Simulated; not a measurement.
# LaCoO3 (perovskite): one cell, many starting occupations (series 2), part 2 of 3

Task: map the metastable states of LaCoO3 (perovskite) by varying the start. Cell and atoms stay fixed. The cell was built by placing the elements on the sites of a structure type; the runs don't test whether it is the stable form.

DFT PBEsol+U (U_eff = 7 eV on Co d, around-mean-field double counting), plane waves, PAW, no spin–orbit coupling unless a run says so. The steps go on from the part before.

**3. Random orbitals: fully mixed, first filling**

Input file input.yaml:

```yaml
crystal:
  lattice:
    - [3.82000073, 0.0, 0.0]
    - [0.0, 3.82000073, 0.0]
    - [0.0, 0.0, 3.82000073]
  atoms:
    - { symbol: La, position: [0.0, 0.0, 0.0] }
    - { symbol: Co, position: [0.5, 0.5, 0.5], spin: 4.0 }
    - { symbol: O, position: [0.0, 0.5, 0.5] }
    - { symbol: O, position: [0.5, 0.5, 0.0] }
    - { symbol: O, position: [0.5, 0.0, 0.5] }
basis:
  ecutwfc: 420
  ecutrho_ratio: 4
kpoints:
  mp_grid: { grid: [5, 5, 5] }
hamiltonian:
  xc: pbesol
  hubbard:
    sites:
      - { site: 1, l: d, u_eff: 7.0, starting_ns: [{ spin: up, occupation_matrix: s1up }, { spin: down, occupation_matrix: s1down }] }
    double_counting: amf
    occupation_matrices:
      s1up:
        matrix:
          - [0.97, 0.0, 0.0, 0.0, 0.0]
          - [0.0, 0.97, 0.0, 0.0, 0.0]
          - [0.0, 0.0, 0.97, 0.0, 0.0]
          - [0.0, 0.0, 0.0, 0.97, 0.0]
          - [0.0, 0.0, 0.0, 0.0, 0.97]
      s1down:
        matrix:
          - [0.02237, 0.01662, -0.03228, -0.03038, -0.00285]
          - [0.01662, 0.13631, -0.22596, -0.21267, -0.01994]
          - [-0.03228, -0.22596, 0.45902, 0.41319, 0.03874]
          - [-0.03038, -0.21267, 0.41319, 0.40889, 0.03646]
          - [-0.00285, -0.01994, 0.03874, 0.03646, 0.02342]
    ns_hold: { iters: 12 }
scf:
  occupations: { method: gaussian, width: 0.05 }
  lower_state_search: "off"
  max_iter: 150
output:
  forces: true
  stress: true
  eigenvalues: true
  populations: true
  hubbard: { sites: [{ site: 1, l: d }] }
magnetization:
  spin_polarized: true
```

The typed matrices put 0.97 on the chosen orbitals and 0.02 on the others, and are held for 12 cycles.

Command:

```bash
$ dft run input.yaml --threads 4 --pin off --max-ram 6144MiB --backend cpu --events-out ev --progress --plain --runs-dir out
```

Standard output:

```text
Warning: crystal.symmetry: narrowed to the stabiliser of the occupation matrices — unitary ops 48 → 2; lowered by the specified shell (site 1, l: d); largest admitted image defect 4.4e-16, smallest excluded 3.1e-1 — at a splitting's scale: the group the occupation matrices' own texture admits
Warning: RAYON_NUM_THREADS=4 ignored (pool sized by the plan → 4); use --threads N
La: projections on atomic orbitals take those of the free atom [Kr 4d10] 4f0 5s2 5p6 5d1 6s2, of charge +0.00 (hamiltonian.pseudopotentials.projection_atoms); the dataset's partial waves leave at most 1.9e-5 of an orbital's norm unspanned inside its sphere
Co: projections on atomic orbitals take those of the free atom [Ne] 3s2 3p6 3d7 4s2, of charge +0.00 (hamiltonian.pseudopotentials.projection_atoms); the dataset's partial waves leave at most 1.4e-6 of an orbital's norm unspanned inside its sphere
O: projections on atomic orbitals take those of the free atom [He] 2s2 2p4, of charge +0.00 (hamiltonian.pseudopotentials.projection_atoms); the dataset's partial waves leave at most 1.9e-8 of an orbital's norm unspanned inside its sphere
Engine: dft, aarch64-unknown-linux-gnu
Pseudopotentials: kind: paw
Pseudopotential: La, paw, valence charge 11, recommended cutoff 420 eV (normal), La.paw
Pseudopotential: Co, paw, valence charge 17, recommended cutoff 420 eV (normal), Co.paw
Pseudopotential: O, paw, valence charge 6, recommended cutoff 420 eV (normal), O.paw
Functional definition: PBEsol
  exchange = pbesol_x
  correlation = pbesol_c
Crystal: 5 atoms, lattice volume = 55.743 Å³
Basis set: ecut = 420 eV, 1045 PW (Γ), exchange–correlation on 54×54×54 points (8 copies of the dense FFT grid, shifted against one another)
Bands: 30, of which v1, the nominal top of the filled ones, is band 23 counted from 1 (22 counted from 0)
Symmetry: 2 space group operations
k-points: 63 of 125
Non-local potential: La, projectors of the file, l = 0: 3, l = 1: 2, l = 2: 2, l = 3: 3
Non-local potential: Co, projectors of the file, l = 0: 3, l = 1: 2, l = 2: 3, l = 3: 1
Non-local potential: O, projectors of the file, l = 0: 2, l = 1: 2, l = 2: 1
PAW form: soft (Blöchl's): semilocal exchange-correlation on the pseudo side does not see the compensation charge
PAW frozen core: La, regenerated for the run's functional, and the local potential with it (the file was generated under x = pbe(κ = 0.804, μ = 0.2195149727645171), c = pbe(β = 0.06672455060314922))
PAW frozen core: Co, regenerated for the run's functional, and the local potential with it (the file was generated under x = pbe(κ = 0.804, μ = 0.2195149727645171), c = pbe(β = 0.06672455060314922))
PAW frozen core: O, regenerated for the run's functional, and the local potential with it (the file was generated under x = pbe(κ = 0.804, μ = 0.2195149727645171), c = pbe(β = 0.06672455060314922))
PAW one-centre angular grid: La, 590 points (default); XC on 64 Gauss nodes
PAW one-centre angular grid: Co, 590 points (default); XC on 64 Gauss nodes
PAW one-centre angular grid: O, 110 points (default); XC on 64 Gauss nodes
Initial density: superposition of atomic densities (chi_scale 0.1, normalization cell, long waves kept (reshape's long-wave potential 0.00 eV rms))
Starting moments: Σ|m| = 4 μB on 1 of 5 sites
Initial wavefunctions: pseudopotential atomic-orbital guess
Functional: x = pbesol(κ = 0.804, μ = 0.12345679012345678), c = pbesol(β = 0.046)
SCF iter   1: F=—  HF=-12940.290776 eV  |F-HF|=—  |Δ(HF+E_count)|=         —  Δρ=9.85e-2 (↑5.53e-2 ↓9.85e-2)  dr2=2.62e0  dr2_m=2.32e0  M=2.827 μB ∫|m|=2.831 μB  β_m=0.30  ethr=3.10e-3  ⟨swp⟩=3.7  Hψ=13838  notcnv=0
preconditioner: auto → Kerker (q_TF=auto, 2.642 Å⁻¹)  [metal: Δε(μ)=0.044 eV  Ē_g=9.868 eV  σ=0.050 eV  W_gap=0.43  n_scr=18 (ndim 8)  ℏωp=29.8 eV  f_vac=0.000  D(μ)=1.89/eV (n_scr^D=18)]
spin=Collinear: Kerker preconditioning applied to the charge; magnetization (m = ρ↑ − ρ↓) channel mixes plain (no charge-response kernel on spin).
SCF iter   2: F=—  HF=-12940.251543 eV  |F-HF|=—  |Δ(HF+E_count)|=   3.92e-2  Δρ=4.37e-2 (↑3.79e-2 ↓4.37e-2)  dr2=6.12e-1  dr2_m=5.79e-1  M=3.143 μB ∫|m|=3.144 μB  β_m=0.30  ethr=3.10e-3  ⟨swp⟩=2.4  Hψ=6881  notcnv=0  defer=209
SCF iter   3: F=—  HF=-12940.381884 eV  |F-HF|=—  |Δ(HF+E_count)|=   1.30e-1  Δρ=3.36e-2 (↑2.96e-2 ↓3.36e-2)  dr2=2.68e-1  dr2_m=3.97e-1  M=3.056 μB ∫|m|=3.059 μB  β_m=0.30  ethr=1.33e-3  ⟨swp⟩=2.4  Hψ=5236  notcnv=0  defer=247
SCF iter   4: F=—  HF=-12940.466072 eV  |F-HF|=—  |Δ(HF+E_count)|=   8.42e-2  Δρ=2.31e-2 (↑2.31e-2 ↓2.19e-2)  dr2=4.17e-2  dr2_m=2.46e-1  M=3.013 μB ∫|m|=3.019 μB  β_m=0.30  ethr=5.83e-4  ⟨swp⟩=3.9  Hψ=7659  notcnv=0  defer=259
SCF iter   5: F=—  HF=-12940.507701 eV  |F-HF|=—  |Δ(HF+E_count)|=   4.16e-2  Δρ=2.27e-2 (↑2.05e-2 ↓2.27e-2)  dr2=1.12e-2  dr2_m=2.28e-1  M=2.900 μB ∫|m|=2.910 μB  β_m=0.30  ethr=9.06e-5  ⟨swp⟩=3.0  Hψ=7404  notcnv=0  defer=289
SCF iter   6: F=—  HF=-12940.535746 eV  |F-HF|=—  |Δ(HF+E_count)|=   2.80e-2  Δρ=1.72e-2 (↑1.67e-2 ↓1.72e-2)  dr2=2.29e-3  dr2_m=1.46e-1  M=2.863 μB ∫|m|=2.876 μB  β_m=0.30  ethr=2.44e-5  ⟨swp⟩=2.2  Hψ=7321  notcnv=0  defer=299
SCF iter   7: F=—  HF=-12940.551489 eV  |F-HF|=—  |Δ(HF+E_count)|=   1.57e-2  Δρ=1.53e-2 (↑1.38e-2 ↓1.53e-2)  dr2=2.65e-3  dr2_m=1.08e-1  M=2.815 μB ∫|m|=2.832 μB  β_m=0.30  ethr=4.97e-6  ⟨swp⟩=2.1  Hψ=6662  notcnv=0  defer=295
SCF iter   8: F=—  HF=-12940.561283 eV  |F-HF|=—  |Δ(HF+E_count)|=   9.79e-3  Δρ=1.24e-2 (↑1.16e-2 ↓1.24e-2)  dr2=1.26e-3  dr2_m=7.31e-2  M=2.784 μB ∫|m|=2.804 μB  β_m=0.30  ethr=4.97e-6  ⟨swp⟩=1.9  Hψ=5293  notcnv=0  defer=295
SCF iter   9: F=—  HF=-12940.567315 eV  |F-HF|=—  |Δ(HF+E_count)|=   6.03e-3  Δρ=9.60e-3 (↑9.60e-3 ↓8.46e-3)  dr2=6.81e-4  dr2_m=4.16e-2  M=2.773 μB ∫|m|=2.795 μB  β_m=0.30  ethr=2.74e-6  ⟨swp⟩=2.0  Hψ=6157  notcnv=0  defer=295
SCF iter  10: F=—  HF=-12940.571557 eV  |F-HF|=—  |Δ(HF+E_count)|=   4.24e-3  Δρ=9.75e-3 (↑8.58e-3 ↓9.75e-3)  dr2=1.62e-3  dr2_m=4.23e-2  M=2.721 μB ∫|m|=2.749 μB  β_m=0.30  ethr=1.48e-6  ⟨swp⟩=2.2  Hψ=6296  notcnv=0  defer=295
[... 1 line left out ...]
spin-set hold released at iteration 10 (site moments contracting): the magnetisation degrees of freedom join the quasi-Newton model from the next iteration; the mixer history was flushed
[... 65 lines left out ...]
SCF iter  75: F=—  HF=-12942.909881 eV  |F-HF|=—  |Δ(HF+E_count)|=   1.76e-6  Δρ=1.99e-5 (↑1.47e-5 ↓1.99e-5)  dr2=3.92e-8  dr2_m=1.16e-7  M=2.000 μB ∫|m|=2.129 μB  β_m=0.93  ethr=8.43e-11  ⟨swp⟩=5.6  Hψ=15266  notcnv=0
SCF iter  76: F=—  HF=-12942.909878 eV  |F-HF|=—  |Δ(HF+E_count)|=   2.27e-6  Δρ=1.78e-5 (↑1.26e-5 ↓1.78e-5)  dr2=2.59e-8  dr2_m=9.00e-8  M=2.000 μB ∫|m|=2.129 μB  β_m=1.00  ethr=8.43e-11  ⟨swp⟩=5.8  Hψ=16523  notcnv=0
SCF iter  77: F=—  HF=-12942.909878 eV  |F-HF|=—  |Δ(HF+E_count)|=   2.71e-7  Δρ=1.76e-5 (↑1.20e-5 ↓1.76e-5)  dr2=2.59e-8  dr2_m=8.51e-8  M=2.000 μB ∫|m|=2.129 μB  β_m=1.00  ethr=5.62e-11  ⟨swp⟩=4.3  Hψ=11568  notcnv=0
SCF iter  78: F=—  HF=-12942.909878 eV  |F-HF|=—  |Δ(HF+E_count)|=   1.12e-7  Δρ=1.82e-5 (↑1.06e-5 ↓1.82e-5)  dr2=3.15e-8  dr2_m=8.07e-8  M=2.000 μB ∫|m|=2.129 μB  β_m=0.42  ethr=5.62e-11  ⟨swp⟩=4.6  Hψ=12453  notcnv=0
SCF iter  79: F=—  HF=-12942.909877 eV  |F-HF|=—  |Δ(HF+E_count)|=   1.22e-6  Δρ=1.66e-5 (↑9.72e-6 ↓1.66e-5)  dr2=1.98e-8  dr2_m=6.88e-8  M=2.000 μB ∫|m|=2.129 μB  β_m=1.00  ethr=5.62e-11  ⟨swp⟩=5.2  Hψ=14016  notcnv=0
SCF iter  80: F=—  HF=-12942.909876 eV  |F-HF|=—  |Δ(HF+E_count)|=   1.41e-6  Δρ=1.49e-5 (↑9.26e-6 ↓1.49e-5)  dr2=1.55e-8  dr2_m=5.84e-8  M=2.000 μB ∫|m|=2.129 μB  β_m=1.00  ethr=4.31e-11  ⟨swp⟩=5.8  Hψ=15801  notcnv=0
SCF iter  81: F=—  HF=-12942.909875 eV  |F-HF|=—  |Δ(HF+E_count)|=   3.55e-7  Δρ=1.45e-5 (↑9.17e-6 ↓1.45e-5)  dr2=1.46e-8  dr2_m=5.56e-8  M=2.000 μB ∫|m|=2.129 μB  β_m=0.05  ethr=3.36e-11  ⟨swp⟩=4.0  Hψ=11214  notcnv=0
SCF iter  82: F=—  HF=-12942.909875 eV  |F-HF|=—  |Δ(HF+E_count)|=   4.42e-7  Δρ=1.38e-5 (↑9.35e-6 ↓1.38e-5)  dr2=1.54e-8  dr2_m=5.27e-8  M=2.000 μB ∫|m|=2.129 μB  β_m=0.31  ethr=3.17e-11  ⟨swp⟩=4.1  Hψ=11989  notcnv=0
SCF iter  83: F=—  HF=-12942.909873 eV  |F-HF|=—  |Δ(HF+E_count)|=   2.36e-6  Δρ=1.07e-5 (↑7.38e-6 ↓1.07e-5)  dr2=8.75e-9  dr2_m=3.18e-8  M=2.000 μB ∫|m|=2.129 μB  β_m=0.97  ethr=3.17e-11  ⟨swp⟩=6.0  Hψ=17103  notcnv=0
SCF iter  84: F=-12942.909870 eV  HF=-12942.909870 eV  |F-HF|=3.33e-8  |Δ(HF+E_count)|=   2.92e-6  Δρ=5.58e-6 (↑5.53e-6 ↓5.58e-6)  dr2=3.30e-9  dr2_m=1.21e-8  M=2.000 μB ∫|m|=2.129 μB  ethr=1.90e-11  ⟨swp⟩=6.8  Hψ=18042  notcnv=0
The SCF converged. Along the directions that its mixing steps explored, a Ritz value of the dielectric operator 1 − χ₀K read negative at each of the last 4 readings (its real part and the size of its imaginary part sum to between -0.032 and -0.023).
SCF 1 converged in 84 iterations: F = -12942.909870 eV  dr2 = 3.30e-9
No search for a lower state was made along the close's negative reading: the deck asks for none (scf.lower_state_search: off) (following: asked_to_warn; scf.lower_state_search in the input reference).
SCF converged after 84 iterations
Magnetization: 2.0000 μB (24.0000 up, 22.0000 down)
Absolute magnetization: 2.1335 μB (∫|ρ↑−ρ↓|, with the PAW one-centre terms)
Spin contamination: 0.0568 ħ² per cell (⟨S²⟩ above its minimum at these occupations)
Per-site moments (μB) at R_I (Å): [(0.006482063834376128, 1.1142237233822319), (1.8086025589689436, 0.7878751505625), (0.022355885142401694, 0.7878751505625), (-0.009927694428632101, 0.7878751505625), (-0.009439757619959535, 0.7878751505625)]
Free energy (F): -12942.909870 eV
Harris-Foulkes:  -12942.909870 eV  (|F-HF|=3.33e-8)
Internal energy: -12942.908540 eV  (E = F + TS)
E sigma→0 (E₀):  -12942.909205 eV
Entropy (-TS):   -0.001330 eV (-0.266 meV/atom)
Fermi energy:    14.353869 eV
--- Per-component energies (eV) ---
  E_band       = -268.796869
  E_kinetic    = 1163.284995
  E_local      = -4966.487155  (includes V_loc(G=0)·N_el)
  E_nonlocal   = 696.574589
  E_hartree    = 2061.797795
  E_xc         = -514.954769
  E_vxc        = -632.726300  (∫ρ·V_xc dr)
  E_hubbard    = -3.026997  (on-site DFT+U / exact-exchange correction)
  E_vhub       = -6.054061  (the Hubbard potential's part of the band-sum identity)
  E_paw        = -7262.613486  (= ΣΔE_a)
  E_vpaw       = -646.993263  (= ΣTr[D̂ρ^β])
  E_aug_tail   = 0.007290  (compensation charges beyond the density's cutoff)
  E_ewald      = -4117.954594
  E_core_change = 0.463792  (= ΣΔE_core)
  E_smearing   = -0.001330  (= −TS)
  E_closure    = 0.000000  (closes the sum)
  Σ components = -12942.909870   (vs F -12942.909870, Δ=0.00e0)
DFT+U double counting: amf (around mean field; hamiltonian.hubbard.double_counting)
--- Specified on-site occupations, and those of the state reported ---
  electrons in the specified blocks: 5.9000 specified, 7.0611 found
  site 1 (l=d) ↓: largest change of an orbital's occupation 0.9739; electrons 1.0500 specified, 2.5685 found; spectral distance 1.0266
  site 1 (l=d) ↑: largest change of an orbital's occupation 0.2926; electrons 4.8500 specified, 4.4926 found; spectral distance 0.3268
--- Forces (eV/Å), atoms counted from 1 ---
  atom   1  La     0.00000000     0.00000000     0.00000000
  atom   2  Co     0.00000000     0.00000000     0.00000000
  atom   3  O      0.00000000     0.00000000     0.00000000
  atom   4  O      0.00000000     0.00000000     0.00000000
  atom   5  O      0.00000000     0.00000000     0.00000000
  max |Σ_I F_I| component: 0.00e0 eV/Å
--- Stress (GPa, compression-positive) ---
        2.287496       0.130253       0.131493
        0.130320      -0.531991       0.421052
        0.131481       0.421228      -0.563980
  P = ⅓ Tr σ = 0.3972 GPa (3.972 kbar)
--- Band table (eV; the first three rows and the last of 126) ---
  k-point 0 ↑: bands = ["-83.7364", "-47.6828", "-47.1262", "-46.4668", "-17.7922", "-5.2477", "-3.6815", "-3.5942", "-1.3492", "-1.3236", "-1.3195", "8.5317", "8.7580", "8.8033", "8.8551", "9.8501", "9.9472", "11.0794", "11.0823", "11.1340", "11.3342", "12.3770", "12.3960", "12.4152", "12.4994", "16.0343", "16.0521", "17.1264", "17.3511", "17.3513"]
  k-point 1 ↑: bands = ["-83.7365", "-47.6828", "-47.1263", "-46.4669", "-17.7628", "-5.3655", "-3.8446", "-3.6346", "-1.2867", "-1.2732", "-0.9139", "8.1951", "8.3628", "8.7117", "8.7179", "9.4272", "9.7338", "10.6260", "11.0355", "11.2970", "11.3871", "11.6553", "12.3065", "12.3742", "13.5719", "16.5036", "16.6681", "17.1122", "17.2968", "17.2998"]
  k-point 2 ↑: bands = ["-83.7365", "-47.6829", "-47.1264", "-46.4672", "-17.7143", "-5.6420", "-3.9373", "-3.6035", "-1.2030", "-1.1897", "-0.4255", "7.4608", "8.1626", "8.4598", "8.4880", "8.9693", "9.5839", "10.0286", "10.2388", "11.5334", "11.5591", "11.5960", "12.2611", "12.4715", "14.2981", "16.8308", "17.0901", "17.1115", "17.2368", "17.2404"]
  k-point 62 ↓: bands = ["-81.3688", "-45.0620", "-44.6753", "-44.6087", "-17.6599", "-5.2153", "-4.1889", "-3.7042", "-1.4164", "-0.9661", "-0.6811", "7.3093", "7.5079", "7.6028", "8.9302", "9.1355", "9.5412", "10.9016", "11.2291", "11.4326", "11.6939", "12.2921", "15.9799", "16.2487", "16.8224", "17.0186", "17.1137", "17.1523", "17.2063", "17.2376"]
Occupation matrices written to <dir>
--- Löwdin populations: 5 sites ---
  site symbol       q [e]    m [muB]
     0     La     10.1592     0.0222
     1     Co     15.5580     1.9187
     2      O      6.7160     0.0451
     3      O      6.6984     0.0002
     4      O      6.6986     0.0008
  spilling = 0.003694 (of n_electrons = 46.000000)
--- Occupation matrices: 1 shell (run DFT+U table (all-electron-ortho-atomic); ε = 1.32e-2) ---
  Co1 d_3D: site group Oh (m-3m)
  Co1 d_3D up     Tr n = 4.4926  λ = 0.677 0.831 0.994 0.994 0.996  [z2 0.75 (Eg 1.00) Eg(1.00) | x2-y2 0.75 (Eg 1.00) Eg(1.00) | 3× xy 0.33 (T2g 1.00) T2g(1.00)]
  Co1 d_3D dn     Tr n = 2.5685  λ = 0.095 0.239 0.247 0.994 0.994  [xy 0.46 (T2g 1.00) T2g(1.00) | 2× z2 0.49 (Eg 0.98) Eg(0.98) | 2× yz 0.44 (T2g 0.98) T2g(0.98)]
  specified occupation → Co1 d_3D up: matrix, ‖Δ‖_F = 0.3268, Tr Δ = +0.3574, displaced = 0.2529, d_λ = 0.3268; orbital distance = 0.0000
  specified occupation → Co1 d_3D dn: matrix, ‖Δ‖_F = 1.1900, Tr Δ = -1.5185, displaced = 1.0758, d_λ = 1.0266; orbital distance = 0.8671
  Tr n, λ and their labels are of the run-group-symmetrised matrices; stabiliser: 2 of 96 elements of G0×{1,Θ} (closed), max defect 1.1e-15 at τ = 2.8e-3
```

Caution: the run may have ended on a state that is not the lowest.

Run time: 31 s. Hardware: 4 threads of Arm Neoverse V1, shared host; peak memory 0.6 GiB.

End state: no gap, pressure 0.4 GPa, moments in spheres Co 1.81 μB, largest force component 0.00 eV/Å, 2 symmetry operations imposed. The program reports that the typed filling wasn't kept. It flags that the state may be a saddle point.

The shells' filling, with natural orbitals sorted by occupation:

| shell | channel | electrons | over 0.8 | 0.2 to 0.8 | under 0.2 |
| --- | --- | --- | --- | --- | --- |
| Co 3d (atom 2) | up | 4.49 | 4 | 1 | 0 |
| Co 3d (atom 2) | down | 2.57 | 2 | 2 | 1 |

**4. Random orbitals: single harmonics, first filling**

input.yaml, as its differences from that of step 3:

```diff
@@ -32,7 +32,7 @@
         matrix:
-          - [0.02237, 0.01662, -0.03228, -0.03038, -0.00285]
-          - [0.01662, 0.13631, -0.22596, -0.21267, -0.01994]
-          - [-0.03228, -0.22596, 0.45902, 0.41319, 0.03874]
-          - [-0.03038, -0.21267, 0.41319, 0.40889, 0.03646]
-          - [-0.00285, -0.01994, 0.03874, 0.03646, 0.02342]
+          - [0.02, 0.0, 0.0, 0.0, 0.0]
+          - [0.0, 0.02, 0.0, 0.0, 0.0]
+          - [0.0, 0.0, 0.97, 0.0, 0.0]
+          - [0.0, 0.0, 0.0, 0.02, 0.0]
+          - [0.0, 0.0, 0.0, 0.0, 0.02]
     ns_hold: { iters: 12 }
```

The typed matrices put 0.97 on the chosen orbitals and 0.02 on the others, and are held for 12 cycles.

Command:

```bash
$ dft run input.yaml --threads 4 --pin off --max-ram 6144MiB --backend cpu --events-out ev --progress --plain --runs-dir out
```

Standard output, cut to the lines that bear on the results:

```text
Warning: crystal.symmetry: narrowed to the stabiliser of the occupation matrices — unitary ops 48 → 16; lowered by the specified shell (site 1, l: d); largest admitted image defect 1.1e-15, smallest excluded 9.5e-1 — at a splitting's scale: the group the occupation matrices' own texture admits
Warning: RAYON_NUM_THREADS=4 ignored (pool sized by the plan → 4); use --threads N
La: projections on atomic orbitals take those of the free atom [Kr 4d10] 4f0 5s2 5p6 5d1 6s2, of charge +0.00 (hamiltonian.pseudopotentials.projection_atoms); the dataset's partial waves leave at most 1.9e-5 of an orbital's norm unspanned inside its sphere
[...]
WARN: the starting moments were not kept: the SCF closed with an absolute magnetisation of 5.0e-6 μB, where they sum to 4 μB in size (1 site). That is at most 0.1 of that sum. Measured as dr2_m measures the in/out step, that magnetisation stands 1.7e-11 eV from none, at or under the [...]
     4      O      6.6989    -0.0000
  spilling = 0.003549 (of n_electrons = 46.000000)
--- Occupation matrices: 1 shell (run DFT+U table (all-electron-ortho-atomic); ε = 3.71e-4) ---
  Co1 d_3D: site group Oh (m-3m)
  Co1 d_3D up     Tr n = 3.5375  λ = 0.275 0.275 0.996 0.996 0.996  [2× z2 0.50 (Eg 1.00) Eg(1.00) | 3× xz 0.33 (T2g 1.00) T2g(1.00)]
  Co1 d_3D dn     Tr n = 3.5375  λ = 0.275 0.275 0.996 0.996 0.996  [2× z2 0.50 (Eg 1.00) Eg(1.00) | 3× xz 0.33 (T2g 1.00) T2g(1.00)]
  specified occupation → Co1 d_3D up: matrix, ‖Δ‖_F = 0.9834, Tr Δ = +1.3125, displaced = 0.7331, d_λ = 0.9834; orbital distance = 0.0000
  specified occupation → Co1 d_3D dn: matrix, ‖Δ‖_F = 1.4264, Tr Δ = -2.4875, displaced = 1.2438, d_λ = 1.4264; orbital distance = 0.8165
  Tr n, λ and their labels are of the run-group-symmetrised matrices; stabiliser: 96 of 96 elements of G0×{1,Θ} (closed), max defect 3.1e-6 at τ = 7.9e-5
```

Wall time 6.6 s (4 threads of Arm Neoverse V1, shared host); peak memory 0.44 GiB.

It ends with a gap on the mesh of 1.90 eV, pressure -6.5 GPa, no moment over 0.05 μB in any sphere, largest force component 0.00 eV/Å, 16 symmetry operations imposed. The program reports that the typed filling wasn't kept.

How the shells are filled (orbitals counted by the eigenvalues of the occupation matrices):

| shell | channel | electrons | over 0.8 | 0.2 to 0.8 | under 0.2 |
| --- | --- | --- | --- | --- | --- |
| Co 3d (atom 2) | up | 3.54 | 3 | 2 | 0 |
| Co 3d (atom 2) | down | 3.54 | 3 | 2 | 0 |

(Continued in part 3 of 3.)
